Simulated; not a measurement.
Method: DFT PBE, scalar-relativistic, plane waves, PAW. All cells share a 420 eV cutoff and Γ-centred k meshes spaced about 0.3 Å⁻¹ or finer (0.25 for metals, 2π included). No spin polarisation.

All energies are static (0 K, no zero-point motion).

Two relaxed structures of BeAl₄Tl₂:

A.

```
Be Al Tl
1.0
     4.52415    0.00000    0.00000
    -2.26207    3.91803    0.00000
     0.00000    0.00000   10.14554
Be Al Tl
1 4 2
Direct
  0.00000 0.00000 0.00000
  0.33333 0.66667 0.13059
  0.33333 0.66667 0.86941
  0.66667 0.33333 0.86941
  0.66667 0.33333 0.13059
  0.00000 0.00000 0.68421
  0.00000 0.00000 0.31579
```

B.

```
Be Al Tl
1.0
    -2.17204    2.17204    8.11099
     2.17204   -2.17204    8.11099
     2.17204    2.17204   -8.11099
Be Al Tl
1 4 2
Direct
  0.00000 0.00000 0.00000
  0.50000 0.00000 0.50000
  0.00000 0.50000 0.50000
  0.14336 0.14336 0.00000
  0.85664 0.85664 0.00000
  0.32615 0.32615 0.00000
  0.67385 0.67385 0.00000
```

Task: Which would you expect to be lower, and how large is the difference?

Result: A is lower, by 25 meV/atom. A has space group P6/mmm (No. 191), 25.7 Å³/atom and no gap on its mesh; B has space group I4/mmm (No. 139), 21.9 Å³/atom and no gap. Counting all near atoms (those within 1.25 times the shortest distance at each site; a plus sign parts nearer from farther groups; a slash parts the counts of unlike sites), A has Be 14, Al 4+6, Tl 7+1 and B has Be 6, Al 1/2, Tl 5+4. The lower one is the more open, so pressure narrows the difference. Even the lower one lies +0.36 eV/atom against the reference forms of the elements (uncorrected), so neither is stable at this level. Both come from trial cells of a structure search, whose lowest cell (P2/m, 21.0 Å³/atom) lies 77 meV/atom below the lower of the two.

For metals, differences of a few meV/atom aren't resolved. Spin–orbit coupling, which can matter for Tl, is left out. Cells relaxed within their symmetry can be saddle points. Some types were kept out of the candidates beforehand, so the set may lack a known form.

Time and hardware: 3 of the runs behind this (PBE cell relaxation; inputs of 7 atoms) needed 2.4 to 6 min of wall time each, on 1 to 4 threads of AMD EPYC 7571. Launch command of the longest: `dft run input.yaml --threads 1 --pin off --max-ram 2560MiB --backend cpu --events-out ev --progress --plain --runs-dir out`. The hosts were shared, and the program was a development build.
